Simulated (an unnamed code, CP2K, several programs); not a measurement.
Energy against volume for Ga2SbAs, ordered on the zincblende lattice (R3m) with 4 atoms a cell, at fixed shape and fractional coordinates, computed by several methods (PBE and r2SCAN, where shown, with plane waves in the unnamed code); the cell shown is that of r2SCAN. With free coordinates or axes held, a curve is too stiff, and on another method's shape its minimum isn't the method's own volume. Space group R3m (No. 160), trigonal; a = 4.181 Å, c = 20.464 Å in the conventional setting, 25.81 Å³ an atom. As is surrounded by 4 Ga at 2.45–2.53 Å; Sb is surrounded by 4 Ga at 2.60–2.65 Å; Ga is surrounded by 3 As at 2.53 Å and 1 Sb at 2.65 Å; Ga is surrounded by 1 As at 2.45 Å and 3 Sb at 2.60 Å. No spin polarisation. The prototype was imposed, so other structures may be more stable. Energies count from each curve's lowest point; fits are third-order Birch-Murnaghan.

```cif
data_structure
_symmetry_space_group_name_H-M 'P 1'
_symmetry_Int_Tables_number 1
_cell_length_a 7.2359
_cell_length_b 7.2359
_cell_length_c 7.2359
_cell_angle_alpha 33.582
_cell_angle_beta 33.582
_cell_angle_gamma 33.582
_cell_volume 103.25
loop_
_atom_site_label
_atom_site_type_symbol
_atom_site_fract_x
_atom_site_fract_y
_atom_site_fract_z
_atom_site_occupancy
As1 As 0.00014 0.00014 0.00014 1
Sb1 Sb 0.50008 0.50008 0.50008 1
Ga1 Ga 0.62976 0.62976 0.62976 1
Ga2 Ga 0.12002 0.12002 0.12002 1
```

PBE, on the shape of its own relaxed cell:
```csv
V (Å³/atom),E (meV/atom)
25.256,17.48
26.062,4.15
26.868,0.00
27.674,3.59
28.480,13.67
```
V₀ = 26.87 Å³ an atom and B₀ = 51 GPa.

Q: r2SCAN, on the shape of its own relaxed cell, gives
```csv
V (Å³/atom),E (meV/atom)
24.264,19.78
25.038,4.65
25.812,0.00
26.587,4.21
27.361,15.91
```
What equilibrium volume and bulk modulus follow?

A: V₀ = 25.81 Å³ an atom and B₀ = 61 GPa.

PBE/SZV (CP2K), on the shape of the cell shown:
```tsv
V (Å³/atom)	E (meV/atom)
22.715	213.43
24.264	86.32
25.812	24.95
27.361	0.00
28.910	17.37
```
The points scatter about the fit by more than 0.3 meV an atom, so no fit is quoted.

light PBE (260 eV and a coarse mesh), on the shape of the cell shown:
```
V (Å³/atom)  E (meV/atom)
     23.747         89.26
     24.780         14.64
     25.812         27.50
     26.845          9.76
     27.877          0.00
     28.910         26.77
```
The points scatter about the fit by more than 0.3 meV an atom, since at so low a cutoff the number of plane waves jumps with the volume, so no fit is quoted.

PBE/DZVP (CP2K), on the shape of the cell shown:

| V (Å³/atom) | E (meV/atom) |
| --- | --- |
| 22.715 | 169.34 |
| 24.264 | 62.43 |
| 25.812 | 15.88 |
| 27.361 | 0.00 |
| 28.910 | 22.42 |

The points scatter about the fit by more than 0.3 meV an atom, so no fit is quoted.

Wall-clock times with 4 atoms in the input, where recorded: PBE single point in the unnamed code (11 runs), 1.5 to 6.1 s each; r2SCAN single point in the unnamed code (5 runs), 15 to 16 s each. They ran on 2 threads of Arm Neoverse V1. The hosts were shared, and the unnamed code was a development build.
